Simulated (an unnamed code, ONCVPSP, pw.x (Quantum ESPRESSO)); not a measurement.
**rubidium: does the ONCV potential hold in the solid?**

rubidium (Rb), optimised norm-conserving Vanderbilt (ONCV), made with ONCVPSP 4.0.1.1 (patched build) (PBE, scalar-relativistic). Core [Ar] 3d10, reference 4s2 4p6 5s1. Waves: 4s+5s: rc 2.80 bohr, ncon 4, nbas 7, qcut 4.4 1/bohr, 2 projectors; 4p: rc 1.75 bohr, ncon 4, nbas 8, qcut 5.2 1/bohr, 3 projectors, debl 0.9 Ha; d scattering state at 0.05 Ha: rc 3.00 bohr, ncon 3, nbas 7, qcut 2.7 1/bohr, 1 projector. Local part: polynomial inside 1.60 bohr (lpopt 5, dvloc0 4 Ha). Core correction: Teter function, fcfact 4.75, rcfact 1.75.

Crystal test: sc Rb in pw.x 7.5, no spin, 8³ k-points, Fermi–Dirac smearing 0.01 Ry, cutoffs 90/360 Ry. The reference is all-electron LAPW (unnamed code) with the same functional, mesh and smearing; V0 and B0 come from Birch–Murnaghan fits to the pressures at five volumes. Errors are pseudo minus all-electron; Δ is the rms difference of the E(V) curves that follow from these fits, minima aligned, over ±6 % about the mean V0. Mesh and smearing are coarse, so the numbers serve the comparison and aren't converged zero-temperature values; the lattice is a test structure that the element need not adopt.

All-electron: a0 = 4.633 Å (V0 = 99.45 Å³/atom), B0 = 2.1 GPa.

Q: How far does the potential miss the all-electron equation of state?

A: mean pressure error (GPa): -0.00; a0 (Å): 4.633; a0 error (%): -0.00; B0 error (%): -0.1; Δ (meV/atom): 0.0.

```json
{"V (Å³/atom)": "94.525", "P all-electron (GPa)": "0.12", "P pseudo (GPa)": "0.11"}
{"V (Å³/atom)": "97.013", "P all-electron (GPa)": "0.05", "P pseudo (GPa)": "0.05"}
{"V (Å³/atom)": "99.500", "P all-electron (GPa)": "-0.00", "P pseudo (GPa)": "-0.00"}
{"V (Å³/atom)": "101.987", "P all-electron (GPa)": "-0.05", "P pseudo (GPa)": "-0.05"}
{"V (Å³/atom)": "104.475", "P all-electron (GPa)": "-0.09", "P pseudo (GPa)": "-0.09"}
```

Q: At the middle volume, how do free energy and pressure move when the wave cutoff is lowered (ecutrho kept at four times it)?

A:

```
cutoff (Ry)  shift of F (meV/atom)  shift of P (GPa)
         40                  +22.9             -0.04
         54                  +10.7             -0.01
         72                   +5.8             -0.05
```

Input at the middle volume:

```
&control
  calculation='scf', prefix='x', pseudo_dir='./', outdir='./tmp', tstress=.true., disk_io='none'
/
&system
  ibrav=0, nat=1, ntyp=1, ecutwfc=90, ecutrho=360, nbnd=12,
  occupations='smearing', smearing='fd', degauss=0.01
/
&electrons
  conv_thr=1e-09, mixing_beta=0.4, electron_maxstep=70
/
ATOMIC_SPECIES
Rb 1.0 Rb.UPF
CELL_PARAMETERS angstrom
  4.63383992 0.00000000 0.00000000
  0.00000000 4.63383992 0.00000000
  0.00000000 0.00000000 4.63383992
ATOMIC_POSITIONS crystal
Rb 0.0000 0.0000 0.0000
K_POINTS automatic
8 8 8 0 0 0
```

```bash
pw.x < Rb.scf.in > Rb.scf.out
```

Lines of the output:

```
Message from routine setup:
     using ibrav=0 with symmetry is DISCOURAGED, use correct ibrav instead
     lattice parameter (alat)  =       8.7567  a.u.
     unit-cell volume          =     671.4593 (a.u.)^3
     number of electrons       =         9.00
     number of Kohn-Sham states=           12
     kinetic-energy cutoff     =      90.0000  Ry
     charge density cutoff     =     360.0000  Ry
     scf convergence threshold =      1.0E-09
     Exchange-correlation= PBE
     number of k points=    35  Fermi-Dirac smearing, width (Ry)=  0.0100
     iteration #  1     ecut=    90.00 Ry     beta= 0.40
     total energy              =     -58.48668376 Ry
     estimated scf accuracy    <       0.00189843 Ry
     iteration #  2     ecut=    90.00 Ry     beta= 0.40
     total energy              =     -58.48672293 Ry
     estimated scf accuracy    <       0.00041739 Ry
     iteration #  3     ecut=    90.00 Ry     beta= 0.40
     total energy              =     -58.48676139 Ry
     estimated scf accuracy    <       0.00004229 Ry
     iteration #  4     ecut=    90.00 Ry     beta= 0.40
     total energy              =     -58.48676301 Ry
     estimated scf accuracy    <       0.00000016 Ry
     iteration #  5     ecut=    90.00 Ry     beta= 0.40
     total energy              =     -58.48676305 Ry
     estimated scf accuracy    <       0.00000003 Ry
     iteration #  6     ecut=    90.00 Ry     beta= 0.40
     the Fermi energy is     1.5982 ev
!    total energy              =     -58.48676305 Ry
     estimated scf accuracy    <          6.1E-10 Ry
     smearing contrib. (-TS)   =      -0.00390156 Ry
     The total energy is F=E-TS. E is the sum of the following terms:
     one-electron contribution =     -28.84022551 Ry
     hartree contribution      =      15.63367984 Ry
     xc contribution           =     -19.03110913 Ry
     ewald contribution        =     -26.24520670 Ry
     convergence has been achieved in   6 iterations
          total   stress  (Ry/bohr**3)                   (kbar)     P=       -0.01
     Message from routine punch:
     Nothing written, as per user request (disk_io='none')
```

The run at the middle volume (35 k-points, 6 iterations) took about 62 s on one core of a shared host (Intel(R) Xeon(R) Platinum 8259CL CPU @ 2.50GHz, 48 threads, 374 GiB, load 81).
